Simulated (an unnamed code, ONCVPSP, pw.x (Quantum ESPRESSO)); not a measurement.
What a changed setting does to a pw.x run (fcc Ta)

Potential: optimised norm-conserving Vanderbilt (ONCV), ONCVPSP 4.0.1.1 (patched build), LDA (Perdew-Wang 92); core [Kr] 4d10 4f14, reference 5s2 5p6 5d3 6s0.5; waves: 5s+6s: rc 2.05 bohr, ncon 4, nbas 8, qcut 4.6 1/bohr, 2 projectors; 5p: rc 2.10 bohr, ncon 4, nbas 8, qcut 5.6 1/bohr, 2 projectors, debl 2.7 Ha; 5d: rc 2.70 bohr, ncon 4, nbas 8, qcut 6.3 1/bohr, 2 projectors, debl 2 Ha; local part: polynomial inside 1.30 bohr (lpopt 5, dvloc0 2 Ha); core correction: polynomial model core, fcfact 0.6.

The reference run (k-mesh 14³, cutoffs 55/220 Ry, Fermi–Dirac 0.01 Ry, mixing_beta 0.4, conv_thr 1e-9, no spin) gives -3.19 GPa at 17.836 Å³/atom, where all-electron LAPW gives -0.93 GPa. This run, with its own iteration cap, changes k-mesh points per axis to 1, a wrong or extreme entry chosen on purpose.

```
&control
  calculation='scf', prefix='x', pseudo_dir='./', outdir='./tmp', tstress=.true., disk_io='none'
/
&system
  ibrav=0, nat=1, ntyp=1, ecutwfc=55, ecutrho=220, nbnd=14,
  occupations='smearing', smearing='fd', degauss=0.01
/
&electrons
  conv_thr=1e-09, mixing_beta=0.4, electron_maxstep=70
/
ATOMIC_SPECIES
Ta 1.0 Ta.UPF
CELL_PARAMETERS angstrom
  0.00000000 2.07374725 2.07374725
  2.07374725 0.00000000 2.07374725
  2.07374725 2.07374725 0.00000000
ATOMIC_POSITIONS crystal
Ta 0.0000 0.0000 0.0000
K_POINTS automatic
1 1 1 0 0 0
```

```bash
pw.x < Ta.scf.in > Ta.scf.out
```

Task: How does the run end?

Result: It converges in 8 iterations; the free energy moves by -478.5 meV/atom and the pressure by +95.83 GPa. The result is not a property of the crystal.

```
Message from routine setup:
     using ibrav=0 with symmetry is DISCOURAGED, use correct ibrav instead
     lattice parameter (alat)  =       5.5420  a.u.
     unit-cell volume          =     120.3633 (a.u.)^3
     number of electrons       =        13.00
     number of Kohn-Sham states=           14
     kinetic-energy cutoff     =      55.0000  Ry
     charge density cutoff     =     220.0000  Ry
     scf convergence threshold =      1.0E-09
     Exchange-correlation= SLA  PW   NOGX NOGC
     number of k points=     1  Fermi-Dirac smearing, width (Ry)=  0.0100
     iteration #  1     ecut=    55.00 Ry     beta= 0.40
     total energy              =    -149.17880076 Ry
     estimated scf accuracy    <       0.89193430 Ry
     iteration #  2     ecut=    55.00 Ry     beta= 0.40
     total energy              =    -149.13667317 Ry
     estimated scf accuracy    <       0.14766823 Ry
     iteration #  3     ecut=    55.00 Ry     beta= 0.40
     total energy              =    -149.16352792 Ry
     estimated scf accuracy    <       0.00329855 Ry
     iteration #  4     ecut=    55.00 Ry     beta= 0.40
     total energy              =    -149.16373330 Ry
     estimated scf accuracy    <       0.00017039 Ry
     iteration #  5     ecut=    55.00 Ry     beta= 0.40
     total energy              =    -149.16375543 Ry
     estimated scf accuracy    <       0.00000486 Ry
     iteration #  6     ecut=    55.00 Ry     beta= 0.40
     total energy              =    -149.16375603 Ry
     estimated scf accuracy    <       0.00000018 Ry
     iteration #  7     ecut=    55.00 Ry     beta= 0.40
     total energy              =    -149.16375605 Ry
     estimated scf accuracy    <          8.0E-09 Ry
     iteration #  8     ecut=    55.00 Ry     beta= 0.40
     the Fermi energy is    19.5045 ev
!    total energy              =    -149.16375605 Ry
     estimated scf accuracy    <          2.1E-11 Ry
     smearing contrib. (-TS)   =      -0.04158883 Ry
     The total energy is F=E-TS. E is the sum of the following terms:
     one-electron contribution =     -17.45331004 Ry
     hartree contribution      =      16.37443661 Ry
     xc contribution           =     -49.18154366 Ry
     ewald contribution        =     -98.86175013 Ry
     convergence has been achieved in   8 iterations
          total   stress  (Ry/bohr**3)                   (kbar)     P=      926.47
     Message from routine punch:
     Nothing written, as per user request (disk_io='none')
```

The run took about 0.7 s on one core of a shared host (Neoverse-N1, 64 threads, 124 GiB, load 54).

Quantum ESPRESSO was version 7.5.
